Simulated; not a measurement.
## Run, LiTe$_{6}$Rh

input.yaml

```yaml
crystal:
  lattice:
    - [3.405788, 5.898994, 0.0]
    - [-3.405788, 5.898994, 0.0]
    - [0.0, -3.932663, 6.13237]
  atoms:
    - { symbol: Li, position: [0.5, 0.5, 0.5] }
    - { symbol: Rh, position: [0.0, 0.0, 0.0] }
    - { symbol: Te, position: [0.2352, 0.8902, 0.7615] }
    - { symbol: Te, position: [0.6361, 0.2352, 0.7615] }
    - { symbol: Te, position: [0.8902, 0.6361, 0.7615] }
    - { symbol: Te, position: [0.7648, 0.1098, 0.2385] }
    - { symbol: Te, position: [0.3639, 0.7648, 0.2385] }
    - { symbol: Te, position: [0.1098, 0.3639, 0.2385] }
  symmetry: { tolerance: 0.0003 }
kpoints:
  mp_grid: { grid: [6, 6, 6], shift: [0, 0, 0] }
  band_path:
    path:
      - [0.0, 0.0, 0.0]
      - [0.0, 0.0, -0.5]
      - [0.26478992, -0.26478992, -0.5]
      - [0.47042016, -0.26478992, -0.23521008]
      - [0.0, -0.5, 0.0]
      - [0.0, 0.0, 0.0]
      - [0.36760504, -0.36760504, 0.0]
      - [0.36760504, -0.26478992, -0.36760504]
      - [0.5, 0.0, -0.5]
      - [0.0, 0.0, 0.0]
    npoints: 6
magnetization:
  spin_polarized: false
scf:
  occupations: { method: fermi_dirac }
  lower_state_search: "off"
  max_iter: 200
hamiltonian:
  pseudopotentials: { kind: paw }
  xc: pbe
basis:
  ecutwfc: 420
  fft_grid_basis: typed
output:
  forces: true
  stress: true
  eigenvalues: true
  bader: true
  populations: true
  elf: true
  write_potential: true
  volumetric_format: npy
  dos:
    e_range: [-12, 8]
    de: 0.05
    projected: { site_lists: { Li: [Li], Rh: [Rh], Te: [Te] } }
checkpoint:
  read: saved_state
```

The run starts from an earlier solution of this cell. 

Output (shortened):

```
Free energy (F): -48486.0813 eV
Harris-Foulkes:  -48486.0813 eV  (|F-HF|=2.50e-9)
Internal energy: -48485.8095 eV  (E = F + TS)
E sigma→0 (E₀):  -48485.9454 eV
Entropy (-TS):   -0.2718 eV (-33.972 meV/atom)
Fermi energy:    7.8449 eV
--- Per-component energies (eV) ---
  E_band       = -2048.1206
  E_kinetic    = 1679.6666
  E_local      = -12164.0446  (includes V_loc(G=0)·N_el)
  E_nonlocal   = -1539.4591
  E_hartree    = 6727.0092
  E_xc         = -975.6313
  E_vxc        = -913.4277  (∫ρ·V_xc dr)
  E_paw        = -31582.7656  (= ΣΔE_a)
  E_vpaw       = -2564.8770  (= ΣTr[D̂ρ^β])
  E_aug_tail   = -0.0003  (compensation charges beyond the density's cutoff)
  E_ewald      = -10630.5843
  E_smearing   = -0.2718  (= −TS)
--- Forces (eV/Å), atoms counted from 1 ---
  atom   1  Li     0.0000     0.0000     0.0000
  atom   2  Rh     0.0000     0.0000     0.0000
  atom   3  Te     0.5057     1.2614    -0.7267
  atom   4  Te    -1.3452    -0.1927    -0.7267
  atom   5  Te     0.8395    -1.0686    -0.7267
  atom   6  Te    -0.5057    -1.2614     0.7267
  atom   7  Te     1.3452     0.1927     0.7267
  atom   8  Te    -0.8395     1.0686     0.7267
--- Stress (GPa, compression-positive) ---
        2.5190       0.0000       0.0000
        0.0000       2.5190       0.0000
        0.0000       0.0000       1.8063
  P = ⅓ Tr σ = 2.2815 GPa (22.815 kbar)
--- Löwdin populations: 8 sites ---
  site symbol       q [e]
     0     Li      2.4852
     1     Rh     16.9744
     2     Te     16.0136
     3     Te     16.0136
     4     Te     16.0136
     5     Te     16.0136
     6     Te     16.0136
     7     Te     16.0136
  spilling = 0.0040 (of n_electrons = 116.0000)
--- Bader charges: 8 sites ---
  site symbol  charge [e]  shift [e]
     0     Li      0.8430     0.0010
     1     Rh     -0.4014     0.0060
     2     Te     -0.0736     0.0008
     3     Te     -0.0736     0.0008
     4     Te     -0.0736     0.0008
     5     Te     -0.0736     0.0008
     6     Te     -0.0736     0.0008
     7     Te     -0.0736     0.0008
```

Origin: a known structure type with other elements, at an estimated volume, so it need not be a known compound. Caveats: atoms or cell far from equilibrium.

Run time: the run behind this (8 atoms in its input) took 3.3 min of wall time on one thread (processor not recorded). The program was a development build.
